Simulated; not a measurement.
# Two states of VO

```
CELL_PARAMETERS angstrom
4.38845 2.19422 2.19422
2.19422 4.38845 2.19422
2.19422 2.19422 4.38845
ATOMIC_POSITIONS crystal
V 0.00000 0.00000 0.00000
V 0.50000 0.50000 0.50000
O 0.25000 0.25000 0.25000
O 0.75000 0.75000 0.75000
```

The numbers come from plane-wave PAW DFT: PBE, with U_eff = 4.35 eV on V d (all-electron-ortho-atomic projectors), 420 eV, 7×7×7 Γ-centred k points, fermi-dirac occupations (width 0.1 eV). Nothing was relaxed.

State A: V1 up, V2 down (collinear spin). State B: V1 up, V2 up (collinear spin).

Q: Compare the two self-consistent states.

A: State A is lower by 88.5 meV an atom at zero smearing.

```tsv
state	free energy (meV/atom)	largest moment in a small sphere (μB)	net moment (μB/cell)	gap on mesh (eV)	pressure (GPa)	largest force (eV/Å)
A	0.0	2.29	0.00	2.57	5.6	0.00
B	88.5	2.32	6.00	1.72	9.8	0.00
```

Origin: a known structure type with other elements, at an estimated volume, so it need not be a known compound. Caveats: an odd or shifted mesh can miss the band edges, so this level's true gap may be smaller.

Cost: of two timed runs behind this (inputs of 4 atoms), the shorter took 28 s of wall time and the longer 33 s, on one thread (processor not recorded). The program was a development build.
